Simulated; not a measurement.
Hg$_{2}$Bi$_{4}$S$_{7}$ single point

input.yaml

```yaml
crystal:
  lattice:
    - [0.15081, 4.054166, 0.244558]
    - [6.792337, -1.763909, -0.072332]
    - [-0.456343, 1.267847, -12.159398]
  atoms:
    - { symbol: Hg, position: [0.000893, 0.006552, 0.997429] }
    - { symbol: Hg, position: [0.995786, 0.501436, 0.501577] }
    - { symbol: Bi, position: [0.230793, 0.083433, 0.632503] }
    - { symbol: Bi, position: [0.774546, 0.915999, 0.368456] }
    - { symbol: Bi, position: [0.36144, 0.558875, 0.864849] }
    - { symbol: Bi, position: [0.649158, 0.438234, 0.137114] }
    - { symbol: S, position: [0.694537, 0.305338, 0.936224] }
    - { symbol: S, position: [0.306929, 0.69507, 0.062988] }
    - { symbol: S, position: [0.997315, 0.82946, 0.833194] }
    - { symbol: S, position: [0.990047, 0.169489, 0.171222] }
    - { symbol: S, position: [0.628396, 0.824485, 0.570289] }
    - { symbol: S, position: [0.839985, 0.359058, 0.675734] }
    - { symbol: S, position: [0.15622, 0.645267, 0.321263] }
kpoints:
  mp_grid: { grid: [5, 3, 2], shift: [0.5, 0.0, 0.5] }
magnetization:
  spin_polarized: false
scf:
  occupations: { method: fermi_dirac }
  lower_state_search: "off"
  max_iter: 200
hamiltonian:
  pseudopotentials: { kind: paw }
  xc: r2scan
total_charge: -1
basis:
  ecutwfc: 500
  fft_grid_basis: typed
output:
  forces: true
  stress: true
  eigenvalues: true
  bader: true
  populations: true
  elf: true
  write_potential: true
  volumetric_format: npy
  dos:
    e_range: [-12, 8]
    de: 0.05
    projected: { site_lists: { Bi: [Bi], Hg: [Hg], S: [S] } }
  write_density: true
checkpoint:
  read: saved_state
```

Command:

```sh
dft run input.yaml --threads 2 --pin off --max-ram 2560MiB --backend cpu --events-out ev --progress --plain --runs-dir out
```

The saved state is an earlier solution for the same cell, perhaps on another mesh. 

Output (shortened):

```
Free energy (F): -83633.7149 eV
Harris-Foulkes:  -83633.7149 eV  (|F-HF|=1.01e-8)
Internal energy: -83633.5799 eV  (E = F + TS)
E sigma→0 (E₀):  -83633.6474 eV
Entropy (-TS):   -0.1350 eV (-10.383 meV/atom)
Fermi energy:    9.3172 eV
--- Per-component energies (eV) ---
  E_band       = -1579.8893
  E_kinetic    = 3171.5748
  E_local      = -14734.2526  (includes V_loc(G=0)·N_el)
  E_nonlocal   = 2604.1482
  E_hartree    = 5642.1015
  E_xc         = -1633.6143
  E_vxc        = -1882.5599  (∫ρ·V_xc dr)
  E_paw        = -66962.9191  (= ΣΔE_a)
  E_vpaw       = -2137.8522  (= ΣTr[D̂ρ^β])
  E_aug_tail   = -0.0003  (compensation charges beyond the density's cutoff)
  E_vtau       = 114.8504  (kinetic-family band-sum trace: ∫τ·v_τ [+ j·A + Jᵃ·Aᵃ] dr)
  E_ewald      = -11723.0540
  E_core_change = 2.4360  (= ΣΔE_core)
  E_smearing   = -0.1350  (= −TS)
  E_deformation_potential = -13.4167  (in the stress; not in F)
--- Stress (GPa, compression-positive) ---
        4.4527      -3.4346       0.6769
       -3.4346       3.5211      -1.8180
        0.6769      -1.8180       4.0972
  P = ⅓ Tr σ = 4.0237 GPa (40.237 kbar)
--- Löwdin populations: 13 sites ---
  site symbol       q [e]
     0     Hg     18.9277
     1     Hg     19.1007
     2     Bi     14.6082
     3     Bi     14.5918
     4     Bi     14.2432
     5     Bi     14.2671
     6      S      6.6436
     7      S      6.6389
     8      S      6.6174
     9      S      6.6420
    10      S      6.6200
    11      S      6.6298
    12      S      6.5817
  spilling = 0.0062 (of n_electrons = 143.0000)
```

Origin: a cell with a point defect, so it need not be a known compound. Caveats: many states at the Fermi level without spin polarisation, so a magnetic state may lie lower; the k mesh is coarse if the cell is a metal; charged cell with a uniform background.

Task: What did the run cost?

Result: It took 3.7 min on 2 threads of Arm Neoverse N1, with other jobs on the host, peak memory 1.4 GiB, starting from a saved density.
